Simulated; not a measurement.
CaMgAlC$_{2}$O$_{6}$: input and output of an SCF run

CaMgAlC$_{2}$O$_{6}$ is taken as a small cell with a point defect and displaced atoms (not relaxed), 11 atoms in the cell.

Method: DFT, PBE, PAW, plane waves, scalar-relativistic in a development build ahead of 0.2.0.

Input file:

```yaml
crystal:
  lattice:
    - [2.525259, 4.3077, 0.02557]
    - [-2.496374, 4.291024, -0.017038]
    - [-2.458719, 1.430246, 5.462449]
  atoms:
    - { symbol: Ca, position: [0.977393, 0.001319, 0.9906] }
    - { symbol: Mg, position: [0.485438, 0.971849, 0.514665] }
    - { symbol: C, position: [0.224407, 0.526719, 0.734296] }
    - { symbol: C, position: [0.75554, 0.491969, 0.26372] }
    - { symbol: O, position: [0.492139, 0.221633, 0.731174] }
    - { symbol: O, position: [0.286413, 0.750566, 0.754303] }
    - { symbol: O, position: [0.966408, 0.512474, 0.738565] }
    - { symbol: O, position: [0.48134, 0.805006, 0.273994] }
    - { symbol: O, position: [0.741715, 0.242888, 0.270312] }
    - { symbol: O, position: [0.045451, 0.434709, 0.273666] }
    - { symbol: Al, position: [0.676847, 0.654151, 0.952709] }
hamiltonian:
  xc: pbe
  pseudopotentials: { kind: paw }
basis:
  ecutwfc: 420
kpoints:
  mp_grid: { grid: [3, 4, 3] }
scf:
  occupations: { method: gaussian, width: 0.05 }
  lower_state_search: "off"
  max_iter: 100
output:
  forces: true
  stress: true
```

Launched as:
```sh
dft run input.yaml --threads 2 --pin off --max-ram 5120MiB --backend cpu --events-out ev --progress --plain --runs-dir out
```

What the program printed (shortened):

```
Pseudopotentials: kind: paw
Pseudopotential: Ca, paw, valence charge 10, recommended cutoff 420 eV (normal), Ca.paw
Pseudopotential: Mg, paw, valence charge 10, recommended cutoff 420 eV (normal), Mg.paw
Pseudopotential: C, paw, valence charge 4, recommended cutoff 420 eV (normal), C.paw
Pseudopotential: O, paw, valence charge 6, recommended cutoff 420 eV (normal), O.paw
Pseudopotential: Al, paw, valence charge 3, recommended cutoff 420 eV (normal), Al.paw
Functional definition: PBE
Crystal: 11 atoms, lattice volume = 118.352 Å³
Basis set: ecut = 420 eV, 2331 PW (Γ), exchange–correlation on 72×72×90 points (8 copies of the dense FFT grid, shifted against one another)
Bands: 45, of which v1, the nominal top of the filled ones, is band 34 counted from 1 (33 counted from 0)
Symmetry: 1 space group operations
Space group: P1 (ITA 1), of the structure as read, at distance tolerance 4.9e-5 Å
k-points: 19 of 36 (time reversal used)
Non-local potential: Ca, projectors of the file, l = 0: 3, l = 1: 2, l = 2: 2
Non-local potential: Mg, projectors of the file, l = 0: 3, l = 1: 2, l = 2: 1
Non-local potential: C, projectors of the file, l = 0: 2, l = 1: 2, l = 2: 1
Non-local potential: O, projectors of the file, l = 0: 2, l = 1: 2, l = 2: 1
Non-local potential: Al, projectors of the file, l = 0: 2, l = 1: 2, l = 2: 1
Initial density: superposition of atomic densities (neutral atoms: chi_scale 0, normalization atom), corrected by the library's trained network
Initial wavefunctions: pseudopotential atomic-orbital guess
Functional: x = pbe(κ = 0.804, μ = 0.2195149727645171), c = pbe(β = 0.06672455060314922)
SCF iter   1: F=—  HF=-8180.947273 eV  |F-HF|=—  |Δ(HF+E_count)|=         —  Δρ=1.84e-2  dr2=4.89e-1  ethr=1.77e-3  ⟨swp⟩=8.3  Hψ=4360  notcnv=0  defer=15
preconditioner: auto → LDOS  [metal: Δε(μ)=0.018 eV  Ē_g=15.838 eV  σ=0.050 eV  W_gap=0.20  n_scr=28 (ndim 8)  ℏωp=25.8 eV  f_vac=0.021  D(μ)=6.57/eV (n_scr^D=64)  β→1.0]
SCF iter   2: F=—  HF=-8180.887944 eV  |F-HF|=—  |Δ(HF+E_count)|=   5.93e-2  Δρ=1.40e-2  dr2=2.52e-1  ethr=7.30e-4  ⟨swp⟩=2.0  Hψ=1405  notcnv=0  defer=113
SCF iter   3: F=—  HF=-8180.871513 eV  |F-HF|=—  |Δ(HF+E_count)|=   1.64e-2  Δρ=8.58e-3  dr2=1.20e-1  ethr=3.76e-4  ⟨swp⟩=2.4  Hψ=1130  notcnv=0  defer=113
SCF iter   4: F=—  HF=-8180.861330 eV  |F-HF|=—  |Δ(HF+E_count)|=   1.02e-2  Δρ=6.20e-3  dr2=5.46e-2  ethr=1.80e-4  ⟨swp⟩=2.0  Hψ=890  notcnv=0  defer=113
SCF iter   5: F=—  HF=-8180.854925 eV  |F-HF|=—  |Δ(HF+E_count)|=   6.41e-3  Δρ=3.03e-3  dr2=1.42e-2  ethr=8.15e-5  ⟨swp⟩=2.1  Hψ=997  notcnv=0  defer=113
SCF iter   6: F=—  HF=-8180.853497 eV  |F-HF|=—  |Δ(HF+E_count)|=   1.43e-3  Δρ=1.25e-3  dr2=2.04e-3  ethr=2.11e-5  ⟨swp⟩=2.0  Hψ=920  notcnv=0  defer=113
SCF iter   7: F=—  HF=-8180.853369 eV  |F-HF|=—  |Δ(HF+E_count)|=   1.28e-4  Δρ=6.47e-4  dr2=4.94e-4  ethr=3.05e-6  ⟨swp⟩=2.3  Hψ=1017  notcnv=0  defer=75
automatic band count: iteration 7 solves 43 bands in place of 45: the levels show a gap, and the empty bands left out lie too high to hold charge; the band table lists the bands solved (type scf.n_extra_bands for more)
SCF iter   8: F=—  HF=-8180.853287 eV  |F-HF|=—  |Δ(HF+E_count)|=   8.15e-5  Δρ=3.09e-4  dr2=1.14e-4  ethr=7.38e-7  ⟨swp⟩=2.5  Hψ=1203  notcnv=0  defer=75
SCF iter   9: F=—  HF=-8180.853274 eV  |F-HF|=—  |Δ(HF+E_count)|=   1.36e-5  Δρ=1.23e-4  dr2=2.16e-5  ethr=1.70e-7  ⟨swp⟩=2.0  Hψ=1224  notcnv=0  defer=75
SCF iter  10: F=—  HF=-8180.853265 eV  |F-HF|=—  |Δ(HF+E_count)|=   9.18e-6  Δρ=6.19e-5  dr2=5.02e-6  ethr=3.23e-8  ⟨swp⟩=2.0  Hψ=1305  notcnv=0  defer=75
SCF iter  11: F=—  HF=-8180.853264 eV  |F-HF|=—  |Δ(HF+E_count)|=   5.23e-7  Δρ=3.19e-5  dr2=1.39e-6  ethr=7.50e-9  ⟨swp⟩=2.0  Hψ=1231  notcnv=0  defer=75
SCF iter  12: F=—  HF=-8180.853264 eV  |F-HF|=—  |Δ(HF+E_count)|=   5.51e-8  Δρ=1.60e-5  dr2=3.47e-7  ethr=2.07e-9  ⟨swp⟩=2.0  Hψ=1241  notcnv=0  defer=75
SCF iter  13: F=-8180.853264 eV  HF=-8180.853264 eV  |F-HF|=2.76e-8  |Δ(HF+E_count)|=   4.63e-8  Δρ=6.78e-6  dr2=5.40e-8  ethr=1.49e-10  ⟨swp⟩=5.0  Hψ=2956  notcnv=0
SCF 1 converged in 13 iterations: F = -8180.853264 eV  dr2 = 5.40e-8
  greatest PAW one-centre occupation: 1.000 electrons in one spin orbital (limit 2), on the Mg atom at site 1 (counted from 0), in its partial waves of l = 0
SCF converged after 13 iterations
Free energy (F): -8180.853264 eV
Harris-Foulkes:  -8180.853264 eV  (|F-HF|=2.76e-8)
Internal energy: -8180.843919 eV  (E = F + TS)
E sigma→0 (E₀):  -8180.848592 eV
Entropy (-TS):   -0.009345 eV (-0.850 meV/atom)
Fermi energy:    9.772232 eV
--- Per-component energies (eV) ---
  E_band       = -561.351332
  E_kinetic    = 1627.542352
  E_local      = -4810.073086  (includes V_loc(G=0)·N_el)
  E_nonlocal   = 514.805028
  E_hartree    = 1678.519081
  E_xc         = -747.347873
  E_vxc        = -924.852972  (∫ρ·V_xc dr)
  E_paw        = -2767.026932  (= ΣΔE_a)
  E_vpaw       = -325.825988  (= ΣTr[D̂ρ^β])
  E_aug_tail   = 0.014706  (compensation charges beyond the density's cutoff)
  E_ewald      = -3677.277194
  E_smearing   = -0.009345  (= −TS)
  E_closure    = -0.000000  (closes the sum)
  Σ components = -8180.853264   (vs F -8180.853264, Δ=0.00e0)
--- Forces (eV/Å), atoms counted from 1 ---
  atom   1  Ca     0.74078295    -0.37543071     1.94252598
  atom   2  Mg    -0.69279980     0.77922714    -3.68750116
  atom   3  C      4.75343296    -0.60510762    -1.99800670
  atom   4  C     -4.98138842     3.98256677     1.85780745
  atom   5  O     -2.03116532     0.19108023     0.15836563
  atom   6  O     -0.29784413    -0.59544685     0.88750105
  atom   7  O     -1.76070124     0.39646647     0.44543901
  atom   8  O      1.93546244    -0.60460588     1.51356413
  atom   9  O      1.50488847    -6.16512202     1.61115973
  atom  10  O      0.98690004     3.13058873     2.00068453
  atom  11  Al    -0.15748149    -0.13433805    -4.73162497
  max |Σ_I F_I| component: 1.22e-4 eV/Å
--- Stress (GPa, compression-positive) ---
        1.987545      -2.497812      -2.453601
       -2.497813      15.574565       1.052101
       -2.453606       1.052107      27.906205
  P = ⅓ Tr σ = 15.1561 GPa (151.561 kbar)
```

The run took 6.2 s on 2 threads of Arm Neoverse V2 (shared host), peak memory 0.39 GiB.
